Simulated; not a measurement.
## (110) slab of rocksalt CaS, 13.9 Å thick as cut, bare faces

PAW, plane waves, no spin–orbit coupling unless named; atoms relaxed with PBEsol, the curve by HSE06. The curve holds the local part of the PAW potentials, so its shape inside matter depends on the files.

```
S Ca
1.0
     2.81661   -2.81661    0.00000
     0.00000    0.00000    5.63322
   -19.05052  -19.05052    0.00000
S Ca
8 8
Direct
  0.49971 0.00042 0.75884
  0.50014 0.00068 0.46344
  0.50004 0.00048 0.61118
  0.50000 0.00068 0.31522
  0.00002 0.50058 0.53699
  0.99987 0.50042 0.24160
  0.99944 0.50042 0.68516
  0.00036 0.50078 0.38915
  0.99997 0.00059 0.53811
  0.00018 0.00202 0.24804
  0.99945 0.00041 0.68851
  0.00004 0.00089 0.39107
  0.49905 0.50028 0.75231
  0.50013 0.50074 0.46220
  0.49977 0.50051 0.60940
  0.49979 0.50102 0.31193
```

Planar mean of the electrostatic potential energy along the normal, from the vacuum level:

z (Å), v (eV) and a bar:
```
     0.00       0.00 ##############################
     0.28       0.00 ##############################
     0.70       0.00 ##############################
     0.98       0.00 ##############################
     1.40       0.00 ##############################
     1.68       0.00 ##############################
     2.10       0.00 ##############################
     2.39       0.00 ##############################
     2.67       0.00 ##############################
     3.09       0.00 ##############################
     3.37      -0.01 ##############################
     3.79      -0.02 ##############################
     4.07      -0.04 ##############################
     4.35      -0.08 ##############################
     4.77      -0.25 #############################
     5.05      -0.51 #############################
     5.47      -1.55 ##########################
     5.75      -3.38 #####################
     6.17      -8.40 ########
     6.45     -10.72 ##
     6.74     -11.13 #
     7.16      -7.49 ##########
     7.44      -5.13 #################
     7.86      -7.22 ###########
     8.14     -10.28 ###
     8.42     -11.41 
     8.84      -9.06 ######
     9.12      -5.75 ###############
     9.54      -3.61 ####################
     9.82      -5.55 ###############
    10.24     -10.25 ###
    10.52     -11.37 
    10.80     -10.26 ###
    11.23      -5.54 ###############
    11.51      -4.22 ###################
    11.93      -7.57 ##########
    12.21     -10.52 ##
    12.49     -11.39 
    12.91      -8.65 #######
    13.19      -5.31 ################
    13.61      -4.15 ###################
    13.89      -6.81 ############
    14.31     -10.94 #
    14.59     -11.26 
    14.87      -9.34 #####
    15.29      -4.74 ##################
    15.58      -4.44 ##################
    16.00      -8.73 #######
    16.28     -11.05 #
    16.56     -11.12 #
    16.98      -7.40 ###########
    17.26      -4.32 ###################
    17.68      -4.30 ###################
    17.96      -7.32 ###########
    18.38     -11.08 #
    18.66     -11.19 #
    18.94      -9.02 ######
    19.36      -5.09 #################
    19.64      -5.93 ##############
    20.07     -10.36 ###
    20.35     -11.23 
    20.63      -9.85 ####
    21.05      -5.09 #################
    21.33      -2.34 ########################
    21.75      -0.76 ############################
    22.03      -0.37 #############################
    22.45      -0.12 ##############################
    22.73      -0.06 ##############################
    23.01      -0.03 ##############################
    23.43      -0.01 ##############################
    23.71       0.00 ##############################
    24.14       0.00 ##############################
    24.42       0.00 ##############################
    24.70       0.00 ##############################
    25.12       0.00 ##############################
    25.40       0.00 ##############################
    25.82       0.00 ##############################
    26.10       0.00 ##############################
    26.52       0.00 ##############################
    26.80       0.00 ##############################
```

How far below the vacuum level do the top filled and the lowest empty level lie, by each functional?

PBEsol: 4.45 and 2.57 eV (gap 1.88 eV, a 6×4×1 mesh); HSE06: 5.00 and 1.99 eV (gap 3.01 eV, a 4×3×1 mesh); r²SCAN: 4.61 and 2.25 eV (gap 2.36 eV, a 4×3×1 mesh). Either level can be a surface state and not a band edge of the crystal.

Cost: 6 timed runs behind this (inputs of 2 to 16 atoms) took 1.9 to 24 s of wall time each (median 3 s), on one NVIDIA GB200 or GB300 GPU, with 8 threads of Arm Neoverse V2. Among them: PBEsol single point (2 atoms), 1.9 s on one NVIDIA GB300 GPU, with 8 threads; r2SCAN single point (2 runs, 2 to 16 atoms), 2.2 to 2.6 s each on one NVIDIA GB200 or GB300 GPU, with 8 threads; HSE06 single point (2 runs, 2 to 16 atoms), 9.3 to 24 s each on one NVIDIA GB200 or GB300 GPU, with 8 threads. The times give a sense of scale, and aren't a controlled comparison. The hosts were shared with other jobs. The program was a development build.
